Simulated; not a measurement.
Method: DFT PBE, scalar-relativistic, plane waves, PAW. All cells share a 420 eV cutoff and Γ-centred k meshes spaced at most about 0.3 Å⁻¹ (about 0.25 or finer for metals, 2π included). No spin polarisation.

These are static total energies at zero pressure.

Problem. Order these relaxed structures of Ba₂HgW₂ by energy, lowest first, with the energy over the lowest of them.
A.

Space group Cmmm (No. 65). a = 3.742 Å, b = 14.857 Å, c = 5.421 Å, α = 90.00°, β = 90.00°, γ = 90.00°
| atom | site | symmetry | x | y | z |
| --- | --- | --- | --- | --- | --- |
| Ba | 4j | m2m | 0.0000 | 0.6334 | 0.5000 |
| Hg | 2a | mmm | 0.0000 | 0.0000 | 0.0000 |
| W | 4i | m2m | 0.0000 | 0.8041 | 0.0000 |

B.

Space group P4/mmm (No. 123). a = 3.704 Å, b = 3.704 Å, c = 10.919 Å, α = 90.00°, β = 90.00°, γ = 90.00°
```csv
atom,site,symmetry,x,y,z
Ba,2h,4mm,0.5000,0.5000,0.7688
Hg,1a,4/mmm,0.0000,0.0000,0.0000
W,2e,mmm.,0.5000,0.0000,0.5000
```

Solution. B (0 meV/atom), A (51 meV/atom). Counting all near atoms (those within 1.25 times the shortest distance at each site; a plus sign parts nearer from farther groups): B has Ba 12, Hg 12, W 4; A has Ba 15, Hg 2, W 2+1. Both come from invented guesses. The lowest form computed isn't among them: it has space group I4/mmm (No. 139), 27.9 Å³/atom and lies 153 meV/atom below the best shown. Even the lowest of the cells shown lies +0.59 eV/atom against the elements.

These runs have no spin–orbit coupling, which can matter for Hg and W. Cells relaxed within their symmetry can be saddle points. Some types were kept out of the candidates beforehand, so the set may lack a known form.
